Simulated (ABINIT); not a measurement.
# TiAs (Pm-3m) in ABINIT: positron lifetime with PBEsol

Aim: the positron lifetime of TiAs with PBEsol.

Program: ABINIT 10.8.3 (patched build). These are calculated values, not measurements. Logs are shortened: lines on timing, memory, paths and dates and some standing lists are left out, and cuts for length are marked. The log counts tension as positive stress, the text compression.

## 1. The cell of the first run

Symmetry: Pm-3m, No. 221, cubic system. The conventional cell has a = 3.278 Å, b = 3.278 Å, c = 3.278 Å, α = 90.00°, β = 90.00°, γ = 90.00°. Around Ti (site symmetry m-3m) lie 8 As at 2.84 Å. As (site symmetry m-3m) has 8 Ti at 2.84 Å as nearest neighbours.

The cell was built by a generator and needn't be a form met in nature.

## 2. Positron lifetime, PBEsol (volume scaled by 1.08)

run.abi

```
ndtset 2

pp_dirpath "./"
pseudos "Ti.GGA_PBE-JTH.xml, As.GGA_PBE-JTH_sp.xml"

acell 3*1.0
rprim
     6.1938112373     0.0000000000     0.0000000000
     0.0000000000     6.1938112373     0.0000000000
     0.0000000000     0.0000000000     6.1938112373
ntypat 2
znucl 22 33
natom 2
typat 1 2
chkprim 0
chksymtnons 0
tolsym 1.0e-6
xred
            1/2            1/2            1/2
            0.0            0.0            0.0

ecut 13.0
pawecutdg 26.0

ixc -116133

nstep 80

iomode 3
prteig 0
prtebands 0
prtwf 0

kptopt1 1
ngkpt1 6 6 6
nshiftk1 1
shiftk1 0.0 0.0 0.0
nband1 13
occopt1 3
tsmear1 0.05 eV
tolvrs1 1.0e-10
prtden1 1

positron2 1
ixcpositron2 11
getden2 1
kptopt2 0
nkpt2 1
kpt2 0.0 0.0 0.0
nband2 1
occopt2 2
occ2 1.0
posocc2 1.0
toldfe2 1.0e-7
nline2 10
nnsclo2 2
optforces2 0
optstress2 0
prtden2 0
```

Potentials or basis: JTH PAW PBE v2.0 sp.

Launch:

```console
$ abinit run.abi > log 2>&1
```

run.abo:

```text
.Version 10.8.3 of ABINIT
 DATASET    1 : space group Pm -3 m (#221); Bravais cP (primitive cubic)
================================================================================
 Values of the parameters that define the memory need for DATASET  1.
     intxc =       0    ionmov =       0      iscf =      17    lmnmax =      18
     lnmax =       6     mgfft =      24  mpssoang =       3    mqgrid =    3001
     natom =       2  nloc_mem =       2    nspden =       1   nspinor =       1
    nsppol =       1      nsym =      48    n1xccc =       1    ntypat =       2
    occopt =       3   xclevel =       2
       mpw =         541          nfft =       13824          nkpt =          20
 PAW method is used; the additional fine FFT grid is defined by:
   mgfftf=        30    nfftf =     27000
================================================================================
================================================================================

 DATASET    2 : space group Pm -3 m (#221); Bravais cP (primitive cubic)
================================================================================
 Values of the parameters that define the memory need for DATASET  2.
     intxc =       0    ionmov =       0      iscf =      17    lmnmax =      18
     lnmax =       6     mgfft =      24  mpssoang =       3    mqgrid =    3001
     natom =       2  nloc_mem =       2    nspden =       1   nspinor =       1
    nsppol =       1      nsym =      48    n1xccc =       1    ntypat =       2
    occopt =       2   xclevel =       2
       mpw =         258          nfft =       13824          nkpt =           1
 PAW method is used; the additional fine FFT grid is defined by:
   mgfftf=        30    nfftf =     27000
================================================================================
================================================================================

--------------------------------------------------------------------------------
------------- Echo of variables that govern the present computation ------------
--------------------------------------------------------------------------------
 -outvars: echo values of preprocessed input variables --------
            acell      1.0000000000E+00  1.0000000000E+00  1.0000000000E+00 Bohr
              amu      4.78800000E+01  7.49215900E+01
          chkprim           0
      chksymtnons           0
             ecut      1.30000000E+01 Hartree
           getden1          0
           getden2          1
              ixc     -116133
      ixcpositron1          1
      ixcpositron2         11
           jdtset        1    2
           kptopt1          1
           kptopt2          0
         kptrlatt        6    0    0      0    6    0      0    0    6
          kptrlen1     3.71628674E+01
          kptrlen2     3.00000000E+01
            natom           2
            nband1         13
            nband2          1
           ndtset           2
            ngfft          24      24      24
          ngfftdg          30      30      30
[... 374 lines left out ...]
   Valence contribution to ann.rate          (ns-1) =  6.52558931E+00
   Core    contribution to ann.rate with IPM (ns-1) =  2.88163225E-01
   Valence contribution to ann.rate with IPM (ns-1) =  6.56668652E+00

 Annihilation rate PAW decomposition:
   Plane-wave contribution to ann.rate          (ns-1) =  7.13645813E+00
   Plane-wave valence contribution to ann.rate  (ns-1) =  6.61532879E+00
   On-site core contribution to ann.rate        (ns-1) = -9.59162156E-02
   On-site valence contribution to ann.rate     (ns-1) = -8.97394848E-02
   Plane-wave contribution to ann.rate with IPM (ns-1) =  6.96158527E+00
   Plane-wave core contrb. to ann.rate with IPM (ns-1) =  2.85027731E-01

      (*) IPM=Independent particle Model

================================================================================

 ----iterations are completed or convergence reached----

 Mean square residual over all n,k,spin=   53.141E-28; max=  53.141E-28
 reduced coordinates (array xred) for    2 atoms
       0.500000000000      0.500000000000      0.500000000000
       0.000000000000      0.000000000000      0.000000000000
 rms dE/dt=  0.0000E+00; max dE/dt=  0.0000E+00; dE/dt below (all hartree)
    1       0.000000000000      0.000000000000      0.000000000000
    2       0.000000000000      0.000000000000      0.000000000000

 cartesian coordinates (angstrom) at end:
    1      1.63881187659525     1.63881187659525     1.63881187659525
    2      0.00000000000000     0.00000000000000     0.00000000000000
 length scales=  1.000000000000  1.000000000000  1.000000000000 bohr
              =  0.529177210544  0.529177210544  0.529177210544 angstroms
 Fermi (or HOMO) energy (hartree) =  -0.31183   Average Vxc (hartree)=  -0.34856
 Eigenvalues (hartree) for nkpt=   1  k points:
 kpt#   1, nband=  1, wtk=  1.00000, kpt=  0.0000  0.0000  0.0000 (reduced coord)
  -0.31183

--- !EnergyTerms
iteration_state     : {dtset: 2, }
comment             : Components of total free energy in Hartree
kinetic             :  1.07194721109777E-01
local_psp           : -3.31976373747062E-01
PAW spherical_terms :  2.70908204841966E-02
positronic          : -1.97690832153090E-01
electronic          : -6.50687824492401E+01
electron_positron_interaction: -1.14110748759184E-01
total_energy        : -6.53805840301524E+01
total_energy_eV     : -1.77909632503229E+03
...

--- !EnergyTermsDC
iteration_state     : {dtset: 2, }
comment             : '"Double-counting" decomposition of free energy'
band_energy         : -3.11826441881161E-01
PAW spherical_terms :  0.00000000000000E+00
electron_positron_dc:  1.14110748756517E-01
positronic          : -1.97715693124654E-01
electronic          : -6.50687824492401E+01
electron_positron_interaction: -1.14110748759184E-01
total_energy_dc     : -6.53806088911239E+01
total_energy_dc_eV  : -1.77909700153379E+03
...

== END DATASET(S) ==============================================================
================================================================================

 -outvars: echo values of variables after computation  --------
            acell      1.0000000000E+00  1.0000000000E+00  1.0000000000E+00 Bohr
           etotal1    -6.5068782449E+01
           etotal2    -6.5380608891E+01
            fcart1    -0.0000000000E+00 -0.0000000000E+00 -0.0000000000E+00
                      -0.0000000000E+00 -0.0000000000E+00 -0.0000000000E+00
            fcart2     9.9999999999E+99  9.9999999999E+99  9.9999999999E+99
                       9.9999999999E+99  9.9999999999E+99  9.9999999999E+99
            rprim      6.1938112373E+00  0.0000000000E+00  0.0000000000E+00
                       0.0000000000E+00  6.1938112373E+00  0.0000000000E+00
                       0.0000000000E+00  0.0000000000E+00  6.1938112373E+00
           strten1     3.8813932493E-04  3.8813932493E-04  3.8813932493E-04
                       0.0000000000E+00  0.0000000000E+00  0.0000000000E+00
           strten2     9.9999999999E+99  9.9999999999E+99  9.9999999999E+99
                       9.9999999999E+99  9.9999999999E+99  9.9999999999E+99
           xangst      1.6388118766E+00  1.6388118766E+00  1.6388118766E+00
                       0.0000000000E+00  0.0000000000E+00  0.0000000000E+00
             xred      5.0000000000E-01  5.0000000000E-01  5.0000000000E-01
                       0.0000000000E+00  0.0000000000E+00  0.0000000000E+00
 Calculation completed.
```

Wall time 11 s (1 thread of Arm Neoverse N1, shared host); peak memory 0.07 GiB.

Results:

```
Free energy                                               : -1770.6118 eV
Pressure                                                  : -11.4 GPa
Band gap on the k mesh                                    : none (metal or under the smearing width)
Positron lifetime, core in the independent-particle model : 146 ps
Positron lifetime                                         : 144 ps
```

Caveat: the PAW basis is incomplete for the positron; the PAW data sets were made with another functional, which shifts forces and pressure a little; this set keeps more shells in the core, which shifts pressures and gaps.
